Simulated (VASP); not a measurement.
# VASP 6.6.1 run: ZnSnN₂

INCAR

```
ISMEAR = -1
GGA = PE
TIME = 0.1
NELM = 81
EDIFF = 1E-7
LREAL = .FALSE.
ENCUT = 520
NSW = 0
SIGMA = 0.02
NBANDS = 26
LWAVE = .FALSE.
ALGO = Damped
IBRION = -1
LCHARG = .FALSE.
ISIF = 2
PREC = Accurate
LASPH = .TRUE.
```

KPOINTS

```
KPOINTS created by Atomic Simulation Environment
0
Gamma
8 8 8
0 0 0
```

POSCAR

```
Zn Sn N
 1.0000000000000000
     1.6091965652812570    0.9290700701274882    5.6490733431027413
    -1.6091965652812570    0.9290700701274882    5.6490733431027413
     0.0000000000000000   -1.8581401403049758    5.6490733430945186
 Zn  Sn  N
   1   1   2
Cartesian
  1.6091965652812565  0.9290700701273598  5.6925847007992862
  0.0000000000000000 -0.0000000000246408  8.3519336385371066
 -0.0000000000000000 -0.0000000000187505  6.3554947954471741
 -0.0000000000000000 -0.0000000000439794 14.9066952629836162
```

The recommended PBE PAW datasets give the neutral cell 36 valence electrons.

Command

```
mpirun -np 1 vasp_std
```

OSZICAR

```
N       E                     dE             d eps       ncg     rms           ort
DAV:   1     0.450860552970E+03    0.45086E+03   -0.16262E+04  1690   0.236E+03
DAV:   2     0.104456075666E+03   -0.34640E+03   -0.32909E+03  1690   0.540E+02
DAV:   3     0.234211430647E+01   -0.10211E+03   -0.97446E+02  1690   0.246E+02
DAV:   4    -0.201883070146E+02   -0.22530E+02   -0.22003E+02  1690   0.128E+02
DAV:   5    -0.244731826314E+02   -0.42849E+01   -0.42323E+01  1690   0.518E+01
SDA:   6    -0.120650186076E+02    0.12408E+02   -0.38155E+01  1690   0.382E+02   0.000E+00
DMP:   7    -0.153934296533E+02   -0.33284E+01   -0.38622E+01  1690   0.206E+02   0.285E+02
DMP:   8    -0.183979816747E+02   -0.30046E+01   -0.20445E+01  1690   0.669E+01   0.217E+02
DMP:   9    -0.197303474514E+02   -0.13324E+01   -0.57602E+00  1690   0.168E+01   0.643E+01
DMP:  10    -0.199618365281E+02   -0.23149E+00   -0.87196E-01  1690   0.158E+01  -0.111E+01
...
DMP:  42    -0.205797686863E+02   -0.98341E-06   -0.91603E-06  1690   0.417E-05   0.786E-05
DMP:  43    -0.205797694644E+02   -0.77815E-06   -0.67808E-06  1690   0.285E-05   0.619E-05
DMP:  44    -0.205797700450E+02   -0.58055E-06   -0.49714E-06  1690   0.204E-05   0.462E-05
DMP:  45    -0.205797704737E+02   -0.42866E-06   -0.37291E-06  1690   0.151E-05   0.350E-05
DMP:  46    -0.205797707883E+02   -0.31460E-06   -0.27974E-06  1690   0.108E-05   0.270E-05
DMP:  47    -0.205797710127E+02   -0.22441E-06   -0.20558E-06  1690   0.757E-06   0.205E-05
DMP:  48    -0.205797711678E+02   -0.15510E-06   -0.14723E-06  1690   0.521E-06   0.150E-05
DMP:  49    -0.205797712780E+02   -0.11023E-06   -0.10286E-06  1690   0.351E-06   0.107E-05
DMP:  50    -0.205797713595E+02   -0.81483E-07   -0.70101E-07  1690   0.231E-06   0.740E-06
   1 F= -.20579771E+02 E0= -.20579535E+02  d E =-.473615E-03
```

From OUTCAR

```
k-points           NKPTS =     65   k-points in BZ     NKDIM =     65   number of bands    NBANDS=     26

   NELECT =      36.0000    total number of electrons

   dimension x,y,z NGX =    48 NGY =   48 NGZ =   48
   dimension x,y,z NGXF=    96 NGYF=   96 NGZF=   96

  energy-cutoff  :      520.00
  volume of cell :       50.67
      direct lattice vectors                 reciprocal lattice vectors
     1.609196565  0.929070070  5.649073343     0.310714061  0.179390847  0.059006728
    -1.609196565  0.929070070  5.649073343    -0.310714061  0.179390847  0.059006728
     0.000000000 -1.858140140  5.649073343     0.000000000 -0.358781694  0.059006728

 k-points in reciprocal lattice and weights: KPOINTS created by Atomic Simulation Env
   0.00000000  0.00000000  0.00000000       0.002
   0.12500000  0.00000000  0.00000000       0.012
   0.25000000  0.00000000  0.00000000       0.012
   0.37500000  0.00000000  0.00000000       0.012
   0.50000000  0.00000000  0.00000000       0.006
   0.12500000  0.12500000  0.00000000       0.012
   0.25000000  0.12500000  0.00000000       0.023
   0.37500000  0.12500000 -0.00000000       0.023
   ...

 E-fermi :   7.1412

 k-point     1 :       0.0000    0.0000    0.0000
  band No.  band energies     occupation
      1     -15.3782      2.00000
      2     -15.3367      2.00000
      3     -15.3367      2.00000
      4     -15.0024      2.00000
      5     -15.0024      2.00000
      6     -10.5896      2.00000
      7      -7.6271      2.00000
      8      -1.4488      2.00000
      9       0.5310      2.00000
     10       0.5310      2.00000
     11       0.7124      2.00000
     12       1.3161      2.00000
     13       1.3161      2.00000
     14       4.2736      2.00000
     15       4.2736      2.00000
     16       5.7553      2.00000
     17       6.0237      2.00000
     18       7.1458      0.88707
     19       7.1458      0.88692
     20      10.5126      0.00000
     21      13.3887      0.00000
     22      14.9238      0.00000
     23      14.9238      0.00000
     24      15.6372      0.00000
     25      18.1086      0.00000
     26      18.1142      0.00000

 k-point     2 :       0.1250    0.0000    0.0000
  band No.  band energies     occupation
      1     -15.4123      2.00000
      2     -15.3061      2.00000
      3     -15.2997      2.00000
      4     -15.0305      2.00000
      5     -15.0071      2.00000
      6     -10.3460      2.00000
      7      -7.5179      2.00000
      8      -1.2431      2.00000
      9       0.4953      2.00000
     10       0.5855      2.00000
     11       0.7389      2.00000
     12       1.2680      2.00000
     13       1.3102      2.00000
     14       3.2065      2.00000
     15       4.0694      2.00000
     16       5.5607      2.00000
     17       5.8468      2.00000
     18       6.9117      1.99998
     19       7.4180      0.00000
     20      11.3114      0.00000
     21      12.8915      0.00000
     22      14.2329      0.00000
     23      15.0374      0.00000
     24      15.8789      0.00000
     25      17.0661      0.00000
     26      20.4592      0.00000

 ...

  Total        7.4754789      7.4754789      1.8999962      0.0000000      0.0000000      0.0000000
  in kB      236.3543354    236.3543354     60.0727189      0.0000000      0.0000000      0.0000000
  external PRESSURE =     177.5937966 kB  Pullay stress =       0.0000000 kB

 POSITION                                       TOTAL-FORCE (eV/Angst)
 -----------------------------------------------------------------------------------
     -0.00000     -0.00000      0.04351         0.000000      0.000000     -0.032082
      0.00000     -0.00000      8.35193         0.000000      0.000000     -0.076826
      0.00000     -0.00000      6.35549         0.000000      0.000000     -0.155330
      0.00000     -0.00000     14.90670         0.000000     -0.000000      0.264238
 -----------------------------------------------------------------------------------
    total drift:                                0.000000      0.000000      0.000980

  FREE ENERGIE OF THE ION-ELECTRON SYSTEM (eV)
  ---------------------------------------------------
  free  energy   TOTEN  =       -20.5797713595 eV

  energy  without entropy=      -20.5792977447  energy(sigma->0) =      -20.57953455
```

It converged. Results: gap between bands v and c on the k mesh -0.01 eV (bands overlap: a metal); least direct gap on the k mesh 0.00 eV; pressure 17.8 GPa; largest force 0.26 eV/Å. Band v is the last that the valence electrons fill when counted band by band, and c is the next.

On sound settings PBE gives a gap of -0.01 eV on its mesh and a pressure of 17.8 GPa for the intended cell.

The run took about 7 min on one core of a shared host (Intel Xeon Platinum 8488C) and held 0.45 GiB at most.
